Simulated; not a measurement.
# Bi: energy above lowest point and pressure against volume per atom

All results are calculated (development build). Equation of state of a cubic crystal from periodic Kohn-Sham density functional theory without spin; pressure corrected for the finite basis.

Cell of the first row (space group Pm-3m, No. 221):
```
Bi
1.0
      3.2099     0.0000     0.0000
      0.0000     3.2099     0.0000
      0.0000     0.0000     3.2099
Bi
1
Direct
  0.00000 0.00000 0.00000
```

Settings of every row: formula Bi; structure type simple cubic; functional PBE; spin treatment none; k mesh 17x17x17; occupation method fermi-dirac; occupation width 0.061225619 eV; wave cutoff 700 eV; datasets soft-1 PAW; density cutoff ratio 4.

Limits: a cubic model structure, not a phase known at ambient conditions; modest k-mesh, values are not fully converged in k; no spin-orbit coupling with 6p elements; the SCF threshold is loose for a stress in some rows.

```
row  volume per atom (Å³)  energy above lowest point (meV/atom)  pressure (GPa)
  1                33.072                                 20.53           3.307
  2                33.776                                  8.76           2.076
  3                 34.48                                   2.1           0.978
  4                35.183                                     0          -0.002
  5                35.887                                     ?               ?
  6                36.591                                  7.56          -1.656
  7                37.294                                 16.39          -2.352
```

Question: what energy above lowest point and pressure should row 5 give?

Worked fit of energy above lowest point. Take u = (V_r/V)^(2/3) − 1 with V_r = 34.831 Å³ an atom, which is twice the finite (Eulerian) strain; such expansions in the strain, on which the Birch-Murnaghan equation of state is built, carry the rest volume and the bulk modulus. The shown rows have u = 0.03515, 0.02072, 0.00678, -0.00668, -0.03233, -0.04453. Least squares give energy above lowest point = 0.514 + 154.79 × u + 11658.1 × u² + 3947 × u³ meV/atom; a parabola predicts inner rows, each left out in turn, worse (root mean square 0.074 against 0.0025 meV/atom). All shown rows lie on it to the printed digit. Its lowest point lies at u = -0.0067, or V = 35.18 Å³ an atom, and the curvature there gives the bulk modulus at fixed shape and fractions, B = (4/9)(1 + u)² E″(u)/V = 46.3 GPa. The withheld row has u = -0.01971, so the fit gives 0.514 + 154.79 × (-0.01971) + 11658.1 × (-0.01971)² + 3947 × (-0.01971)³ = 1.96 meV/atom.

The calculation gave 1.96 meV/atom. The fit meets it to the printed digit.

Worked fit of pressure. Take u = (V_r/V)^(2/3) − 1 with V_r = 34.831 Å³ an atom, which is twice the finite (Eulerian) strain; such expansions in the strain, on which the Birch-Murnaghan equation of state is built, carry the rest volume and the bulk modulus. The shown rows have u = 0.03515, 0.02072, 0.00678, -0.00668, -0.03233, -0.04453. Least squares give pressure = 0.4747 + 72.7 × u + 216.7 × u² + 213 × u³ GPa; a parabola predicts inner rows, each left out in turn, worse (root mean square 0.004 against 0.00099 GPa). The rows lie off it by 0.000, 0.000, 0.000, -0.001, 0.000, 0.000. The pressure vanishes at u = -0.0067, or V = 35.18 Å³ an atom, and there the bulk modulus at fixed shape and fractions is B = −V dP/dV = (2/3)(1 + u) dP/du = 46.3 GPa. The withheld row has u = -0.01971, so the fit gives 0.4747 + 72.7 × (-0.01971) + 216.7 × (-0.01971)² + 213 × (-0.01971)³ = -0.876 GPa.

The calculation gave -0.876 GPa. The fit meets it to the printed digit.
